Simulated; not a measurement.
# Surface bands of Si(111)-(1x1)-Bi, T4 site, H below

Wanted: the surface levels of Si(111)-(1x1)-Bi, T4 site, H below, and its levels against the vacuum.

Method: plane-wave DFT, PBE, built-in PAW, in the first sound run; inputs show where later runs differ.

## (1) The starting structure

The cell holds 12 atoms: 1 H, 10 Si and 1 Bi. Its edges and angles: a = 3.840 Å, b = 3.840 Å, c = 34.424 Å, α = 90.0°, β = 90.0°, γ = 120.0°. Vacuum lies along c.

## (2) Relaxing the slab

The structure is relaxed first, because levels and dipoles at a surface follow the positions of the outer atoms.

The input, input.yaml:

```yaml
crystal:
  lattice:
    - [3.83958982, 0.0, 0.0]
    - [-1.91979491, 3.32518233, 0.0]
    - [0.0, 0.0, 34.4238008372]
  atoms:
    - { symbol: H, position: [0.0, 0.0, 0.2614470158] }
    - { symbol: Si, position: [0.0, 0.0, 0.3050215184] }
    - { symbol: Si, position: [0.66666667, 0.33333333, 0.3277892829] }
    - { symbol: Si, position: [0.66666667, 0.33333333, 0.3960925764] }
    - { symbol: Si, position: [0.33333333, 0.66666667, 0.4188603409] }
    - { symbol: Si, position: [0.33333333, 0.66666667, 0.4871636343] }
    - { symbol: Si, position: [0.0, 0.0, 0.5099313988] }
    - { symbol: Si, position: [0.0, 0.0, 0.5782346923] }
    - { symbol: Si, position: [0.66666667, 0.33333333, 0.6010024568] }
    - { symbol: Si, position: [0.66666667, 0.33333333, 0.6693057503] }
    - { symbol: Si, position: [0.33333333, 0.66666667, 0.6920735148] }
    - { symbol: Bi, position: [0.66666667, 0.33333333, 0.7385529842] }
kpoints:
  mp_grid: { grid: [12, 12, 1] }
hamiltonian:
  xc: pbe
scf:
  occupations: { method: fermi_dirac, width: 0.1 }
  convergence: { dr2_threshold: 1.0e-08 }
efield:
  axis: 3
  dipole_correction: true
  ramp_position: 0.97
  ramp_width: 0.06
relax:
  f_tol: 0.01
  max_steps: 60
  constraints: [{ sites: [1, 2, 3, 4] }]
output:
  write_potential: true
  write_density: true
  volumetric_format: npy
```

Run with:

```console
$ dft run input.yaml --threads 4 --pin off --max-ram 6144MiB --backend cpu --events-out ev --progress --plain --runs-dir out
```

Numbers of over 12 decimals in the logs are rounded to 6 here.

What it wrote:

```text
Engine: dft, x86_64-unknown-linux-gnu
Pseudopotentials: kind: paw
Pseudopotential: H, paw, valence charge 1, recommended cutoff 420 eV (normal), H.paw
Pseudopotential: Si, paw, valence charge 4, recommended cutoff 420 eV (normal), Si.paw
Pseudopotential: Bi, paw, valence charge 15, recommended cutoff 420 eV (normal), Bi.paw
Functional definition: PBE
  parameter kappa = 0.804
  parameter beta = 0.066725
  exchange = pbe_x(kappa = kappa, mu = beta*pi^2/3)
  correlation = pbe_c(beta = beta)
Crystal: 12 atoms, lattice volume = 439.500 Å³
Basis set: ecut = 420 eV, 8539 PW (Γ), exchange–correlation on 54×54×480 points (8 copies of the dense FFT grid, shifted against one another)
Bands: 40, of which v1, the nominal top of the filled ones, is band 28 counted from 1 (27 counted from 0)
Symmetry: 6 space group operations
Space group: P3m1 (ITA 156), of the structure as read, at distance tolerance 7.6e-5 Å
k-points: 19 of 144 (time reversal used)
Non-local potential: H, projectors of the file, l = 0: 2, l = 1: 1
Non-local potential: Si, projectors of the file, l = 0: 2, l = 1: 2, l = 2: 2
Non-local potential: Bi, projectors of the file, l = 0: 2, l = 1: 2, l = 2: 2, l = 3: 2
PAW form: soft (Blöchl's): semilocal exchange-correlation on the pseudo side does not see the compensation charge
PAW one-centre angular grid: H, 110 points (default); XC on 64 Gauss nodes
PAW one-centre angular grid: Si, 110 points (default); XC on 64 Gauss nodes
PAW one-centre angular grid: Bi, 590 points (default); XC on 64 Gauss nodes
Initial density: superposition of atomic densities (neutral atoms: chi_scale 0, normalization atom), corrected by the library's trained network
Initial wavefunctions: pseudopotential atomic-orbital guess
Functional: x = pbe(κ = 0.804, μ = 0.219515), c = pbe(β = 0.066725)
SCF iter   1: F=—  HF=-18767.454082 eV  |F-HF|=—  |Δ(HF+E_count)|=         —  Δρ=2.48e-3  dr2=5.05e-1  ethr=1.77e-3  p=0.063 e·Å  D=2.60e-2 V/Å  ΔV_dip=-0.90 eV  dr2_dipole=5.92e-2  V_vac-E_F(+/−)=2.98/3.88 eV  ⟨swp⟩=10.7  Hψ=4843  notcnv=0
efield: sawtooth ramp at fractional position 0.9700 (set: `efield.ramp_position`, or a place that a band, a saddle search or an elastic batch's reference lends), width 0.0600; the density the first Hamiltonian is built on has a dipole p = 0.063 e·Å; the dipole correction subtracts the counter field D = 2.60e-2 V/Å, which shifts the + side's vacuum level by -0.90 eV against the − side's; the planar-averaged density in the ramp window peaks in size at 4.4e-6 e/Å³
preconditioner: auto → LDOS  [metal: Δε(μ)=0.097 eV  Ē_g=8.000 eV  σ=0.100 eV  W_gap=0.24  n_scr=50 (ndim 8)  ℏωp=12.0 eV  f_vac=0.440  D(μ)=2.14/eV (n_scr^D=10)  β→1.0]
SCF iter   2: F=—  HF=-18767.649302 eV  |F-HF|=—  |Δ(HF+E_count)|=   1.95e-1  Δρ=4.87e-3  dr2=1.68e0  ethr=9.02e-4  p=0.189 e·Å  D=7.78e-2 V/Å  ΔV_dip=-2.68 eV  dr2_dipole=4.81e-1  V_vac-E_F(+/−)=3.29/5.97 eV  ⟨swp⟩=5.1  Hψ=1547  notcnv=0  defer=14  recentre
SCF iter   3: F=—  HF=-18767.429516 eV  |F-HF|=—  |Δ(HF+E_count)|=   2.20e-1  Δρ=1.24e-3  dr2=1.62e-1  ethr=9.02e-4  p=0.067 e·Å  D=2.76e-2 V/Å  ΔV_dip=-0.95 eV  dr2_dipole=4.25e-2  V_vac-E_F(+/−)=3.14/4.09 eV  ⟨swp⟩=4.4  Hψ=1938  notcnv=0  defer=12
SCF iter   4: F=—  HF=-18767.422114 eV  |F-HF|=—  |Δ(HF+E_count)|=   7.40e-3  Δρ=6.36e-4  dr2=2.42e-2  ethr=2.89e-4  p=0.050 e·Å  D=2.05e-2 V/Å  ΔV_dip=-0.71 eV  dr2_dipole=5.58e-4  V_vac-E_F(+/−)=3.33/4.04 eV  ⟨swp⟩=3.2  Hψ=980  notcnv=0  defer=13
SCF iter   5: F=—  HF=-18767.419553 eV  |F-HF|=—  |Δ(HF+E_count)|=   2.56e-3  Δρ=2.51e-4  dr2=2.02e-3  ethr=4.32e-5  p=0.052 e·Å  D=2.12e-2 V/Å  ΔV_dip=-0.73 eV  dr2_dipole=5.21e-4  V_vac-E_F(+/−)=3.37/4.10 eV  ⟨swp⟩=1.8  Hψ=955  notcnv=0  defer=12
SCF iter   6: F=—  HF=-18767.419334 eV  |F-HF|=—  |Δ(HF+E_count)|=   2.19e-4  Δρ=1.26e-4  dr2=2.94e-4  ethr=3.62e-6  p=0.050 e·Å  D=2.05e-2 V/Å  ΔV_dip=-0.71 eV  dr2_dipole=1.99e-5  V_vac-E_F(+/−)=3.39/4.09 eV  ⟨swp⟩=2.2  Hψ=1078  notcnv=0  defer=11
SCF iter   7: F=—  HF=-18767.419311 eV  |F-HF|=—  |Δ(HF+E_count)|=   2.33e-5  Δρ=3.97e-5  dr2=4.27e-5  ethr=5.25e-7  p=0.048 e·Å  D=1.99e-2 V/Å  ΔV_dip=-0.68 eV  dr2_dipole=3.19e-6  V_vac-E_F(+/−)=3.40/4.09 eV  ⟨swp⟩=2.3  Hψ=1101  notcnv=0  defer=11
SCF iter   8: F=—  HF=-18767.419328 eV  |F-HF|=—  |Δ(HF+E_count)|=   1.72e-5  Δρ=1.81e-5  dr2=9.70e-6  ethr=7.62e-8  p=0.048 e·Å  D=1.97e-2 V/Å  ΔV_dip=-0.68 eV  dr2_dipole=1.64e-6  V_vac-E_F(+/−)=3.41/4.09 eV  ⟨swp⟩=2.5  Hψ=1199  notcnv=0  defer=11
SCF iter   9: F=—  HF=-18767.419368 eV  |F-HF|=—  |Δ(HF+E_count)|=   3.97e-5  Δρ=8.50e-6  dr2=9.63e-7  ethr=1.73e-8  p=0.047 e·Å  D=1.95e-2 V/Å  ΔV_dip=-0.67 eV  dr2_dipole=2.18e-8  V_vac-E_F(+/−)=3.42/4.09 eV  ⟨swp⟩=2.6  Hψ=1045  notcnv=0  defer=11
SCF iter  10: F=—  HF=-18767.419368 eV  |F-HF|=—  |Δ(HF+E_count)|=   1.33e-7  Δρ=2.57e-6  dr2=8.34e-8  ethr=1.72e-9  p=0.047 e·Å  D=1.95e-2 V/Å  ΔV_dip=-0.67 eV  dr2_dipole=1.88e-8  V_vac-E_F(+/−)=3.42/4.09 eV  ⟨swp⟩=2.6  Hψ=1140  notcnv=0  defer=11
SCF iter  11: F=-18767.419368 eV  HF=-18767.419368 eV  |F-HF|=9.49e-9  |Δ(HF+E_count)|=   3.86e-8  Δρ=9.42e-7  dr2=8.77e-9  ethr=1.79e-11  p=0.047 e·Å  D=1.95e-2 V/Å  ΔV_dip=-0.67 eV  dr2_dipole=1.15e-11  V_vac-E_F(+/−)=3.42/4.09 eV  ⟨swp⟩=8.9  Hψ=5883  notcnv=0
SCF 1 converged in 11 iterations: F = -18767.419368 eV  dr2 = 8.77e-9
  greatest PAW one-centre occupation: 0.988 electrons in one spin orbital (limit 2), on the Bi atom at site 11 (counted from 0), in its partial waves of l = 2
relax step   1: F+E_penalty+E_count = -18767.41936774 eV  Δ(F+E_penalty+E_count) = +0.000e0 eV  max|allowed force component| = 5.830e0 eV/Å  Δτ_max = 0.0000 Å  (11 SCF iters, accepted)
Initial density: handed on by an earlier stage of this run
Initial wavefunctions: those handed on with the density
iter 1 solved again at ethr=5.36e-4 eV; its pass at ethr=3.10e-3 eV (dr2=3.00e-1 eV) is discarded
SCF iter   1: F=—  HF=-18768.509841 eV  |F-HF|=—  |Δ(HF+E_count)|=         —  Δρ=4.50e-3  dr2=2.99e-1  ethr=5.36e-4  p=0.047 e·Å  D=1.95e-2 V/Å  ΔV_dip=-0.67 eV  dr2_dipole=8.53e-3  V_vac-E_F(+/−)=3.48/4.15 eV  ⟨swp⟩=1.1  Hψ=4059  notcnv=0  defer=8
[...]
relax step   5: F+E_penalty+E_count = -18769.11947339 eV  Δ(F+E_penalty+E_count) = -6.461e-2 eV  max|allowed force component| = 1.767e-1 eV/Å  Δτ_max = 0.2000 Å  (11 SCF iters, accepted)
[...]
relax step   6: F+E_penalty+E_count = -18769.13464722 eV  Δ(F+E_penalty+E_count) = -1.517e-2 eV  max|allowed force component| = 3.103e-2 eV/Å  Δτ_max = 0.1580 Å  (10 SCF iters, accepted)
SCF iter   1: F=—  HF=-18769.134954 eV  |F-HF|=—  |Δ(HF+E_count)|=         —  Δρ=4.67e-4  dr2=1.31e-3  ethr=1.04e-5  p=0.024 e·Å  D=1.00e-2 V/Å  ΔV_dip=-0.34 eV  dr2_dipole=1.05e-4  V_vac-E_F(+/−)=4.19/4.53 eV  ⟨swp⟩=2.7  Hψ=1725  notcnv=0  defer=20
efield: sawtooth ramp at fractional position 0.9700 (set: `efield.ramp_position`, or a place that a band, a saddle search or an elastic batch's reference lends), width 0.0600; the density the first Hamiltonian is built on has a dipole p = 0.024 e·Å; the dipole correction subtracts the counter field D = 1.00e-2 V/Å, which shifts the + side's vacuum level by -0.34 eV against the − side's; the planar-averaged density in the ramp window peaks in size at 1.1e-6 e/Å³
preconditioner: auto → LDOS  [metal: Δε(μ)=0.042 eV  Ē_g=7.740 eV  σ=0.100 eV  W_gap=0.10  n_scr=50 (ndim 8)  ℏωp=12.0 eV  f_vac=0.410  D(μ)=2.11/eV (n_scr^D=10)  β→1.0]
SCF iter   2: F=—  HF=-18769.134850 eV  |F-HF|=—  |Δ(HF+E_count)|=   1.05e-4  Δρ=1.40e-4  dr2=3.18e-4  ethr=2.33e-6  p=0.025 e·Å  D=1.01e-2 V/Å  ΔV_dip=-0.35 eV  dr2_dipole=1.15e-6  V_vac-E_F(+/−)=4.19/4.53 eV  ⟨swp⟩=2.1  Hψ=1179  notcnv=0  defer=20
SCF iter   3: F=—  HF=-18769.134826 eV  |F-HF|=—  |Δ(HF+E_count)|=   2.36e-5  Δρ=7.56e-5  dr2=2.86e-4  ethr=5.68e-7  p=0.024 e·Å  D=9.70e-3 V/Å  ΔV_dip=-0.33 eV  dr2_dipole=1.85e-6  V_vac-E_F(+/−)=4.19/4.52 eV  ⟨swp⟩=2.2  Hψ=1160  notcnv=0  defer=20
SCF iter   4: F=—  HF=-18769.134795 eV  |F-HF|=—  |Δ(HF+E_count)|=   3.09e-5  Δρ=3.87e-5  dr2=4.57e-5  ethr=5.10e-7  p=0.025 e·Å  D=1.03e-2 V/Å  ΔV_dip=-0.35 eV  dr2_dipole=2.70e-5  V_vac-E_F(+/−)=4.19/4.54 eV  ⟨swp⟩=2.0  Hψ=844  notcnv=0  defer=20
SCF iter   5: F=—  HF=-18769.134922 eV  |F-HF|=—  |Δ(HF+E_count)|=   1.26e-4  Δρ=2.07e-5  dr2=1.33e-5  ethr=8.17e-8  p=0.024 e·Å  D=1.01e-2 V/Å  ΔV_dip=-0.35 eV  dr2_dipole=3.68e-6  V_vac-E_F(+/−)=4.19/4.53 eV  ⟨swp⟩=2.0  Hψ=900  notcnv=0  defer=20
SCF iter   6: F=—  HF=-18769.134922 eV  |F-HF|=—  |Δ(HF+E_count)|=   8.89e-8  Δρ=9.06e-6  dr2=3.27e-6  ethr=2.38e-8  p=0.025 e·Å  D=1.01e-2 V/Å  ΔV_dip=-0.35 eV  dr2_dipole=1.84e-6  V_vac-E_F(+/−)=4.19/4.53 eV  ⟨swp⟩=2.0  Hψ=974  notcnv=0  defer=20
SCF iter   7: F=—  HF=-18769.134964 eV  |F-HF|=—  |Δ(HF+E_count)|=   4.21e-5  Δρ=2.92e-6  dr2=2.13e-7  ethr=5.84e-9  p=0.024 e·Å  D=1.00e-2 V/Å  ΔV_dip=-0.35 eV  dr2_dipole=1.04e-7  V_vac-E_F(+/−)=4.19/4.53 eV  ⟨swp⟩=2.0  Hψ=933  notcnv=0  defer=20
SCF iter   8: F=—  HF=-18769.134964 eV  |F-HF|=—  |Δ(HF+E_count)|=   9.17e-9  Δρ=1.22e-6  dr2=1.44e-8  ethr=3.80e-10  p=0.024 e·Å  D=1.00e-2 V/Å  ΔV_dip=-0.35 eV  dr2_dipole=9.55e-10  V_vac-E_F(+/−)=4.19/4.53 eV  ⟨swp⟩=1.9  Hψ=1027  notcnv=0  defer=20
SCF iter   9: F=-18769.134964 eV  HF=-18769.134964 eV  |F-HF|=5.94e-9  |Δ(HF+E_count)|=   9.66e-9  Δρ=5.60e-7  dr2=1.73e-9  ethr=1.79e-11  p=0.024 e·Å  D=1.00e-2 V/Å  ΔV_dip=-0.35 eV  dr2_dipole=2.02e-11  V_vac-E_F(+/−)=4.19/4.53 eV  ⟨swp⟩=9.7  Hψ=5077  notcnv=0
SCF 7 converged in 9 iterations: F = -18769.134964 eV  dr2 = 1.73e-9
relax step   7: F+E_penalty+E_count = -18769.13496379 eV  Δ(F+E_penalty+E_count) = -3.166e-4 eV  max|allowed force component| = 4.847e-3 eV/Å  Δτ_max = 0.0174 Å  (9 SCF iters, accepted)
NSCF: frozen V_eff on 19 k-points
the band table was solved once a step of the walk had ended and its energy, with any forces and stress, was formed, with the checks that follow a solve (4002 applications of the Hamiltonian). They found nothing against the state; the energy, forces and stress were not computed again (output.eigenvalues in the input reference)
WARN: The output density's exchange-correlation potential varies sharply where the density is thin. Do not read a vacuum level from v_tot or v_xc, or from such a field of the output density. On a cell that repeats whose density bears no net charge and no dipole along the vacuum's axis use v_es (v_loc + v_h of the components); under efield.dipole_correction with no amplitude use v_es + v_field, which holds any externa [...]
SCF converged after 9 iterations
Free energy (F): -18769.134964 eV
Harris-Foulkes:  -18769.134964 eV  (|F-HF|=5.94e-9)
Internal energy: -18769.065016 eV  (E = F + TS)
E sigma→0 (E₀):  -18769.099990 eV
Entropy (-TS):   -0.069947 eV (-5.829 meV/atom)
Fermi energy:    1.698651 eV
Dipole field:    D = 0.010033 V/Å  (p = 0.024369 e·Å, saw-weighted, corrected)
Work function:   Φ+ = 4.1866 eV   Φ− = 4.5320 eV
Levels:          The Fermi level and band energies are counted from a zero that moves with the ramp; work functions are not
--- Per-component energies (eV) ---
  E_band       = -372.057994
  E_kinetic    = 714.234919
  E_local      = -25445.362698  (includes V_loc(G=0)·N_el)
  E_nonlocal   = 820.401547
  E_hartree    = 12235.365651
  E_xc         = -709.409009
  E_vxc        = -619.480527  (∫ρ·V_xc dr)
  E_paw        = -15791.112808  (= ΣΔE_a)
  E_vpaw       = -311.279940  (= ΣTr[D̂ρ^β])
  E_aug_tail   = -0.001587  (compensation charges beyond the density's cutoff)
  E_efield     = 0.000122  (sawtooth field / dipole correction)
  E_vefield    = -1.297879  (∫n·V_field dr)
  E_ewald      = 9406.818847
  E_smearing   = -0.069947  (= −TS)
  E_closure    = 0.000000  (closes the sum)
  Σ components = -18769.134964   (vs F -18769.134964, Δ=0.00e0)
--- Forces (eV/Å), atoms counted from 1 ---
  atom   1  H      0.00000000     0.00000000     0.00002175
  atom   2  Si     0.00000000     0.00000000     0.06187152
  atom   3  Si     0.00000000     0.00000000    -0.17709190
  atom   4  Si     0.00000000     0.00000000    -0.03284333
  atom   5  Si     0.00000000    -0.00000000     0.14733165
  atom   6  Si    -0.00000000     0.00000000     0.00176074
  atom   7  Si     0.00000000     0.00000000    -0.00007389
  atom   8  Si     0.00000000    -0.00000000    -0.00484697
  atom   9  Si     0.00000000     0.00000000     0.00277447
  atom  10  Si     0.00000000     0.00000000    -0.00072380
  atom  11  Si     0.00000000    -0.00000000    -0.00039023
  atom  12  Bi    -0.00000000     0.00000000     0.00222391
  max |Σ_I F_I| component: 1.39e-5 eV/Å
--- Band table (eV; the first three rows and the last of 19) ---
  k-point 0: bands = [... 24 lower, 1.2469, 1.5201, 1.5201, 2.8625, 3.2732, 3.5251, 3.8284, 4.1007, ... 8 higher]
  k-point 1: bands = [... 24 lower, 1.0446, 1.1206, 1.4169, 2.8797, 3.7504, 3.8131, 3.9846, 4.0586, ... 8 higher]
  k-point 2: bands = [... 24 lower, 0.8004, 0.8944, 1.1367, 1.9739, 3.3852, 3.4812, 3.7187, 3.8745, ... 8 higher]
  k-point 18: bands = [... 24 lower, -0.8992, -0.7858, -0.7613, -0.0686, 2.0064, 2.3121, 3.5374, 3.7864, ... 8 higher]
--- Relaxed structure (7 steps of the walk, 7 accepted, 0 SCFs on fresh bases) ---
  F+E_penalty+E_count = -18769.13496379 eV   max|allowed force component| = 4.847e-3 eV/Å
  atoms:
    - { symbol: H, position: [-4.728727670670741e-17, 2.775557561562892e-17, 0.261319] }
    - { symbol: Si, position: [-4.728727670670741e-17, 2.775557561562892e-17, 0.3050215184] }
    - { symbol: Si, position: [0.666667, 0.333333, 0.3277892829] }
    - { symbol: Si, position: [0.666667, 0.333333, 0.3960925764] }
    - { symbol: Si, position: [0.333333, 0.666667, 0.4188603409] }
    - { symbol: Si, position: [0.333333, 0.666667, 0.487662] }
    - { symbol: Si, position: [-4.728727670670741e-17, 2.775557561562892e-17, 0.510965] }
    - { symbol: Si, position: [-4.728727670670741e-17, 2.775557561562892e-17, 0.579716] }
    - { symbol: Si, position: [0.666667, 0.333333, 0.602954] }
    - { symbol: Si, position: [0.666667, 0.333333, 0.672631] }
    - { symbol: Si, position: [0.333333, 0.666667, 0.700032] }
    - { symbol: Bi, position: [0.666667, 0.333333, 0.766023] }
```

The job ended after 43 s (4 threads of Intel Xeon Platinum 8559C (Emerald Rapids), shared host; peak memory 1 GiB).

Relaxation path:

| step | energy less that of the first step (eV) | largest force component (eV/Å) |
| --- | --- | --- |
| 1 | 0.0000 | 5.8295 |
| 2 | -1.0469 | 2.5879 |
| 3 | -1.4639 | 1.1733 |
| 4 | -1.6355 | 0.4619 |
| 5 | -1.7001 | 0.1767 |
| 6 | -1.7153 | 0.0310 |
| 7 | -1.7156 | 0.0048 |

Forces are held to the 6 operations that the run works with; a distortion that breaks them can't arise in this run.

The atoms that moved most (Å):

| atom | dx | dy | dz | length |
| --- | --- | --- | --- | --- |
| Bi12 | 0.000 | 0.000 | 0.946 | 0.946 |
| Si11 | 0.000 | 0.000 | 0.274 | 0.274 |
| Si10 | 0.000 | 0.000 | 0.114 | 0.114 |
| Si9 | 0.000 | 0.000 | 0.067 | 0.067 |
| Si8 | 0.000 | 0.000 | 0.051 | 0.051 |
| Si7 | 0.000 | 0.000 | 0.036 | 0.036 |
| Si6 | 0.000 | 0.000 | 0.017 | 0.017 |

Numbers from this step:

```
energy at zero smearing        : -18769.1000 eV
work function, upper face      : 4.187 eV
work function, lower face      : 4.532 eV
dipole along the normal        : 0.02437 e·Å
step between the vacuum levels : -0.3453 eV
```

The relaxation took 7 steps and lowered the energy by 1.7 eV; the largest force on the free atoms ends at 0.0048 eV/Å.

The work function of the upper face is 4.19 eV.

[end of part 1 of 3]

[Logs are printed without paths, hosts, clocks, repeated set-up lines and the standing remarks that a program may print on its own settings, such as how far it seeks lower states.]

[Hosts, paths, dates, database ids (printed as entryN), source tags and the programs' standing remarks are cut or masked in the printed files.]

[Maps of the electrostatic potential energy from the program leave out the sawtooth potential of an applied field or a dipole correction, so their vacuum need not be flat; planar profiles and work functions include it.]
